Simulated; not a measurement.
Molecular dynamics on a 2×2×1 supercell (16 atoms) of AlGaAs2 (ordering on rocksalt), relaxed with r2SCAN. Forces come from r2SCAN: a Langevin thermostat at fixed volume, 800 K, steps of 2 fs. Classical nuclei, no spin polarisation; a few dozen steps show the first response, not equilibrium. The structure comes from a prototype and may be hypothetical.

```yaml
crystal:
  lattice:
    - [7.4934525735, 0.0, 0.0]
    - [0.0, 7.4934525735, 0.0]
    - [0.0, 0.0, 5.2999953602]
  atoms:
    - { symbol: Al, position: [0.0, 0.0, 0.0] }
    - { symbol: As, position: [0.0, 0.0, 0.5] }
    - { symbol: Ga, position: [0.25, 0.25, 0.5] }
    - { symbol: As, position: [0.25, 0.25, 0.0] }
    - { symbol: Al, position: [0.0, 0.5, 0.0] }
    - { symbol: As, position: [0.0, 0.5, 0.5] }
    - { symbol: Ga, position: [0.25, 0.75, 0.5] }
    - { symbol: As, position: [0.25, 0.75, 0.0] }
    - { symbol: Al, position: [0.5, 0.0, 0.0] }
    - { symbol: As, position: [0.5, 0.0, 0.5] }
    - { symbol: Ga, position: [0.75, 0.25, 0.5] }
    - { symbol: As, position: [0.75, 0.25, 0.0] }
    - { symbol: Al, position: [0.5, 0.5, 0.0] }
    - { symbol: As, position: [0.5, 0.5, 0.5] }
    - { symbol: Ga, position: [0.75, 0.75, 0.5] }
    - { symbol: As, position: [0.75, 0.75, 0.0] }
kpoints:
  mp_grid: { grid: [2, 2, 4] }
hamiltonian:
  xc: r2scan
scf:
  occupations: { method: fermi_dirac, width: 0.069 }
md:
  ensemble: nvt_langevin
  temperature: 800
  timestep: 2.0
  n_steps: 20
  initial_velocities: maxwell_boltzmann
  seed: 5593
```

Command: `dft run input.yaml --threads 4 --pin off --max-ram 3686MiB --backend cpu --events-out ev --progress --plain --runs-dir out`.

Q: What wall time did it need on 4 threads of Arm Neoverse V2 (shared host), load about 0.3 per core, and how much host memory at the peak?

A: About 5 min, with a peak of 1.9 GiB.

| step | t (fs) | T (K) | free energy F from step 0 (meV/atom) | kinetic energy (meV/atom) | largest force (eV/Å) |
| --- | --- | --- | --- | --- | --- |
| 0 | 0 | 750 | 0.0 | 96.9 | 0.00 |
| 1 | 2 | 740 | 0.2 | 95.7 | 0.09 |
| 2 | 4 | 691 | 0.7 | 89.4 | 0.17 |
| 3 | 6 | 719 | 1.6 | 92.9 | 0.24 |
| 4 | 8 | 696 | 2.9 | 89.9 | 0.32 |
| 5 | 10 | 709 | 4.4 | 91.6 | 0.41 |
| 6 | 12 | 683 | 6.4 | 88.2 | 0.50 |
| 7 | 14 | 730 | 8.9 | 94.4 | 0.59 |
| 8 | 16 | 681 | 11.8 | 88.0 | 0.70 |
| 9 | 18 | 648 | 15.1 | 83.7 | 0.81 |
| 10 | 20 | 549 | 18.5 | 70.9 | 0.92 |
| 11 | 22 | 553 | 22.0 | 71.4 | 1.03 |
| 12 | 24 | 564 | 25.8 | 72.9 | 1.14 |
| 13 | 26 | 553 | 29.8 | 71.5 | 1.26 |
| 14 | 28 | 606 | 33.9 | 78.3 | 1.39 |
| 15 | 30 | 606 | 37.9 | 78.4 | 1.49 |
| 16 | 32 | 580 | 41.7 | 75.0 | 1.57 |
| 17 | 34 | 549 | 45.1 | 71.0 | 1.61 |
| 18 | 36 | 477 | 48.0 | 61.7 | 1.65 |
| 19 | 38 | 508 | 50.7 | 65.6 | 1.67 |
| 20 | 40 | 597 | 52.8 | 77.2 | 1.71 |

The temperature starts at 750 K, is lowest at step 18 (477 K, 36 fs) and ends at 597 K. The thermostat hasn't had time to restore it. The atoms start on their lattice sites with kinetic energy alone, so much of it first passes into potential energy. By the last step the atoms have moved 0.19 Å in the root mean square, the drift of the whole cell taken out, 0.38 Å at most.

Positions (Å) and forces (eV/Å) at step 20:
```
Al  -0.137  -0.342   0.068     0.574   1.555  -0.257
As   0.033  -0.066   2.687    -0.141   0.284   0.248
Ga   1.869   1.855   2.522    -0.096  -0.266   0.289
As   1.931   1.888   0.021    -0.351   0.447  -0.412
Al   0.114   3.736  -0.049     0.031  -0.212   0.006
As   0.106   3.745   2.620     0.243   0.218   0.304
Ga   1.942   5.615   2.530    -0.059   0.281   1.030
As   1.808   5.647   0.204     0.815  -0.038  -1.504
Al   3.733   0.232   0.010    -0.265  -0.835  -0.007
As   3.740  -0.081   2.739    -0.197   0.121   0.017
Ga   5.723   2.190   2.751    -0.250  -0.819   0.025
As   5.563   1.831   0.029     0.847   0.098   0.066
Al   3.890   3.831  -0.059    -0.707  -0.366  -0.063
As   3.719   3.782   2.570    -0.022  -0.107   0.395
Ga   5.483   5.583   2.522     0.470   0.313   0.218
As   5.732   5.479   0.017    -0.893  -0.673  -0.355
```
